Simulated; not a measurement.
All numbers below come from an electronic-structure code, DFT PBE, scalar-relativistic, plane waves, PAW. Several structures of GeP₅ were relaxed, and the powder pattern of one of them was computed from 10° to 70° in 2θ (λ = 1.5406 Å; lines under 1 % are left out).

Cu Kα1 powder pattern (kinematic, no thermal factors).
| 2θ (°) | relative intensity |
| --- | --- |
| 14.80 | 6 |
| 25.78 | 90 |
| 29.85 | 93 |
| 33.34 | 100 |
| 39.73 | 50 |
| 39.84 | 3 |
| 42.61 | 11 |
| 45.45 | 18 |
| 50.47 | 74 |
| 52.99 | 46 |
| 55.24 | 22 |
| 55.33 | 1 |
| 61.68 | 10 |
| 62.01 | 9 |
| 64.06 | 25 |
| 67.98 | 11 |
| 68.30 | 2 |

Question: Which structure gives it?
A.

```cif
data_structure
_symmetry_space_group_name_H-M 'P4/mmm'
_symmetry_Int_Tables_number 123
_cell_length_a 6.6812
_cell_length_b 6.6812
_cell_length_c 4.9413
_cell_angle_alpha 90.000
_cell_angle_beta 90.000
_cell_angle_gamma 90.000
_cell_volume 220.57
loop_
_atom_site_label
_atom_site_type_symbol
_atom_site_symmetry_multiplicity
_atom_site_Wyckoff_symbol
_atom_site_fract_x
_atom_site_fract_y
_atom_site_fract_z
_atom_site_occupancy
Ge1 Ge 1 a 0.00000 0.00000 0.00000 1
P1 P 1 b 0.00000 0.00000 0.50000 1
P2 P 4 m 0.34822 0.00000 0.50000 1
```

B.

```cif
data_structure
_symmetry_space_group_name_H-M 'P-6m2'
_symmetry_Int_Tables_number 187
_cell_length_a 6.9070
_cell_length_b 6.9070
_cell_length_c 3.0052
_cell_angle_alpha 90.000
_cell_angle_beta 90.000
_cell_angle_gamma 120.000
_cell_volume 124.16
loop_
_atom_site_label
_atom_site_type_symbol
_atom_site_symmetry_multiplicity
_atom_site_Wyckoff_symbol
_atom_site_fract_x
_atom_site_fract_y
_atom_site_fract_z
_atom_site_occupancy
Ge1 Ge 1 f 0.66667 0.33333 0.50000 1
P1 P 3 j 0.15195 0.84805 0.00000 1
P2 P 1 c 0.33333 0.66667 0.00000 1
P3 P 1 b 0.00000 0.00000 0.50000 1
```

C.

```cif
data_structure
_symmetry_space_group_name_H-M 'P6/mmm'
_symmetry_Int_Tables_number 191
_cell_length_a 6.1412
_cell_length_b 6.1412
_cell_length_c 3.1961
_cell_angle_alpha 90.000
_cell_angle_beta 90.000
_cell_angle_gamma 120.000
_cell_volume 104.39
loop_
_atom_site_label
_atom_site_type_symbol
_atom_site_symmetry_multiplicity
_atom_site_Wyckoff_symbol
_atom_site_fract_x
_atom_site_fract_y
_atom_site_fract_z
_atom_site_occupancy
Ge1 Ge 1 a 0.00000 0.00000 0.00000 1
P1 P 3 f 0.50000 0.00000 0.00000 1
P2 P 2 d 0.33333 0.66667 0.50000 1
```

Answer: B. Its strongest line, at 2θ = 33.34°, has d = λ/(2 sin θ) = 2.685 Å and is the (1 0 1) reflection of the conventional P-6m2 cell with a = 6.907 Å, c = 3.005 Å. The others have their strongest lines at 13.2° (A); 44.3° (C).

The cells needn't be stable.
